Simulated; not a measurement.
## Ga3BO6 (β-Ga2O3 sites, Cm): the band gap by level of theory

All numbers come from a plane-wave code. Note: simulated data, non-magnetic, for a generated structure that need not be the stable one.

Structure: Ga3BO6 on the sites of β-Ga2O3 (relaxed group Cm), at its r2SCAN minimum. It is monoclinic, Cm (No. 8); a = 12.131 Å, b = 2.910 Å, c = 5.420 Å, β = 101.1° in the conventional setting, 9.39 Å³ an atom. Ga is surrounded by 5 O at 1.86–2.01 Å; Ga is surrounded by 6 O at 1.86–2.09 Å; Ga is surrounded by 4 O at 1.77–1.84 Å; B is surrounded by 4 O at 1.47–1.70 Å; O is surrounded by 2 B at 1.70 Å and 1 Ga at 2.01 Å; O is surrounded by 3 Ga at 1.77–1.86 Å; O is surrounded by 4 Ga at 1.84–2.01 Å; O is surrounded by 1 B at 1.48 Å and 2 Ga at 2.09 Å (further sites aren't listed).

```cif
data_structure
_symmetry_space_group_name_H-M 'P 1'
_symmetry_Int_Tables_number 1
_cell_length_a 6.2373
_cell_length_b 6.2373
_cell_length_c 5.4204
_cell_angle_alpha 100.824
_cell_angle_beta 100.824
_cell_angle_gamma 26.976
_cell_volume 93.86
loop_
_atom_site_label
_atom_site_type_symbol
_atom_site_fract_x
_atom_site_fract_y
_atom_site_fract_z
_atom_site_occupancy
Ga1 Ga 0.64750 0.64750 0.31265 1
Ga2 Ga 0.34634 0.34634 0.68941 1
Ga3 Ga 0.08635 0.08635 0.79681 1
B1 B 0.90462 0.90462 0.20417 1
O1 O 0.47839 0.47839 0.23826 1
O2 O 0.50241 0.50241 0.72999 1
O3 O 0.18184 0.18184 0.57213 1
O4 O 0.83966 0.83966 0.40905 1
O5 O 0.84832 0.84832 0.93889 1
O6 O 0.16458 0.16458 0.10864 1
```

Gaps on the r2SCAN cell, each the least over its mesh and the special points:

| level | k mesh | gap (eV) | kind | edges | least direct gap (eV) |
| --- | --- | --- | --- | --- | --- |
| PBE | 10×10×6 | 2.59 | indirect | C₂–Y₂ (0.50) → Γ | 2.66 |
| PBE+SOC | 10×10×6 | 2.59 | indirect | C₂–Y₂ (0.51) → Γ | 2.66 |
| r2SCAN | 10×10×6 | 3.26 | indirect | C₂–Y₂ (0.51) → Γ | 3.32 |
| HSE06 | 6×6×4 | 4.50 | indirect | Γ–V₂ (0.33) → Γ | 4.56 |
| PBE0 | 6×6×4 | 5.24 | indirect | Γ–V₂ (0.33) → Γ | 5.30 |

PBE: smearing of 0.02 eV; the others have fixed occupations.
Wave cutoffs: 420 eV, 500 eV (r2SCAN).
Points off the special ones are mesh points or PBE's searched band edges, reused at the other levels.

With HSE06 the valence top lies at Γ–V₂ (0.33 of the way from Γ) and the conduction bottom at Γ, 4.50 eV higher; the smallest vertical gap, at Γ, is 4.56 eV. Spin-orbit coupling changes the PBE gap by 0.000 eV, to 2.59 eV.

r2SCAN covers 35 % of the step from PBE to HSE06, while HSE06 needs about 8 times r2SCAN's rough cost (on a coarser mesh). For gaps to 0.1 eV, spin-orbit coupling (up to 0.01 eV here) can be left out. Among these functionals the gap stays indirect.

r2SCAN (ground state on 8×8×4): ε∞: a tensor with principal values 3.56, 3.70, 3.80. Born charges, averaged over directions: Ga +2.81 to +3.32, B +2.81, O -2.16 to -1.88 e.

Only the levels marked +SOC include spin-orbit coupling.

Time and hardware: 8 timed runs behind this (inputs of 10 atoms) took 7.1 s to 2.8 min of wall time each (median 56 s), on 4 threads of AMD EPYC 9R45 (Zen 5). Of these: PBE band structure, 7.1 s; r2SCAN single point, 16 s; r2SCAN relaxation, 50 s; PBE relaxation, 62 s; PBE0 single point, 2.3 min; HSE06 single point, 2.3 min. Launch command: `dft run input.yaml --threads 4 --pin off --max-ram 6451MiB --backend cpu --events-out ev --progress --plain --runs-dir out`. Each time covers all that its run computed. The hosts were shared, so the times are rough. The program was a development build.
